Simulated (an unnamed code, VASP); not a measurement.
**Be12H2S: VASP beside the unnamed code**

```
Be S H
1.0
     4.58000    0.00000    0.00000
     2.29000    3.96640    0.00000
     0.00000    0.00000   15.58843
Be S H
12 1 2
Direct
  0.00000 0.00000 0.06415
  0.50000 0.00000 0.06415
  0.00000 0.50000 0.06415
  0.50000 0.50000 0.06415
  0.82883 0.33501 0.17804
  0.33603 0.33507 0.17808
  0.83368 0.83271 0.17498
  0.33559 0.82889 0.17837
  0.99926 0.99890 0.28717
  0.50200 0.99875 0.28721
  0.99930 0.50124 0.28750
  0.49894 0.50223 0.30232
  0.52129 0.45631 0.44599
  0.62369 0.67152 0.47647
  0.20053 0.66432 0.47559
```

Alike in both runs: functional PBEsol; k mesh 4 × 4 × 1; occupations gaussian, width 0.15 eV; no spin polarisation.

The unnamed code relaxed the structure, and its values are those at the end. VASP's run is a single point on that final structure, the one shown.

```csv
,VASP,unnamed code
version,VASP 6.6.1,unnamed code
potentials or method,"VASP PAW PBE potentials, release 64 (Be, S, H)","scalar-relativistic, plane waves, PAW"
plane-wave cutoff (eV),520,420
valence electrons in the cell,32,32
```

```tsv
	VASP	unnamed code	unnamed code less VASP
rms of the force components (eV/Å)	0.042	0.037	-0.0049
```

The functional is the same, so the differences come from potentials, cutoffs and numerics.

Caveats: the k mesh is coarse (spacing up to 0.40 Å⁻¹), so the values aren't converged; the PAW data sets were made with another functional, which shifts forces and pressure a little (VASP).

Run times:

- unnamed code: 71 s of wall time on 1 thread of an AMD EPYC 9R14 (Zen 4), started by `dft run input.yaml --threads 1 --pin off --max-ram 3072MiB --backend cpu --events-out ev --progress --plain --runs-dir out`.

Each time is that of a single run on a shared host, so it is rough. The unnamed code's time covers its whole relaxation, of 26 steps. The unnamed code was a development build. These times show the scale of the cost.
